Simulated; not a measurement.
PdTe in the zincblende structure

Method: r²SCAN, scalar-relativistic; collinear spin; PAW, 500 eV, Γ-centred 10×10×10 mesh, 0.05 eV Gaussian smearing. The datasets are the program's generated set soft_2.

```
Pd Te
1.0
     0.00000    2.99853    2.99853
     2.99853    0.00000    2.99853
     2.99853    2.99853    0.00000
Pd Te
1 1
Direct
  0.00000 0.00000 0.00000
  0.25000 0.25000 0.25000
```

The start was a prototype's sites filled with these elements. The Crystallography Open Database lists the compound in space group P63/mmc, so this is a trial structure.

Magnetic state: non-magnetic, site spin moments none.

Cell and atoms are those of this level's equilibrium.

Path: Γ–X–U | K–Γ–L–W–X, with Γ = (0.000, 0.000, 0.000), X = (-0.500, -0.500, 0.000), U = (-0.375, -0.375, 0.250), K = (-0.375, 0.000, 0.375), L = (0.000, 0.000, 0.500), W = (-0.500, -0.250, 0.250) in reciprocal vectors of the calculation's cell.

Task: Is it a metal or an insulator, and if it has a gap, where are the band edges on this path?

Result: A metal: bands cross the Fermi level.

Bands as a text map, energy in eV from the Fermi level (dashes), each leg drawn with the same width, + spin up, o spin down, # both:
```
  2.86 |                                                
  2.57 |                                                
  2.29 |#                    #####                      
  2.00 | #                  # #   #                     
  1.71 |                     #                          
  1.43 |  #                #     # #                    
  1.14 |  #                  #      #                   
  0.86 |   #              # #        ####               
  0.57 |   #                             ##             
  0.29 |                 #  #     #                     
  0.00 |----#--------------#--------------##------------
 -0.29 |    #           #                   #           
 -0.57 |     #       ###   #       #       # #          
 -0.86 |      #    ##     #                   #######   
 -1.14 |     # ####                         #        ###
 -1.43 |           ########         #              ##   
 -1.71 |      #          #                   #   ##     
 -2.00 |       ##       #            #       ####     ##
 -2.29 |         #######              #   ###   ######  
 -2.57 |     #######                   ###   ##### #####
 -2.86 |#######     #################################   
 -3.14 |    #           #                               
 -3.43 |                                                
 -3.71 |      ########                       ###########
 -4.00 |     #      #####                  ##     ##    
 -4.29 |   ##            ###        #######  #####      
 -4.57 |###              ###########       ###          
 -4.86 |  ##          ### ###     #########   ####      
        Γ      X      UK       Γ       L       W       X
```

Cost: 55 s on 2 threads of Arm Neoverse V2, with other jobs on the host, peak memory 0.56 GiB.

Spin–orbit coupling, which matters for such heavy elements, is left out.
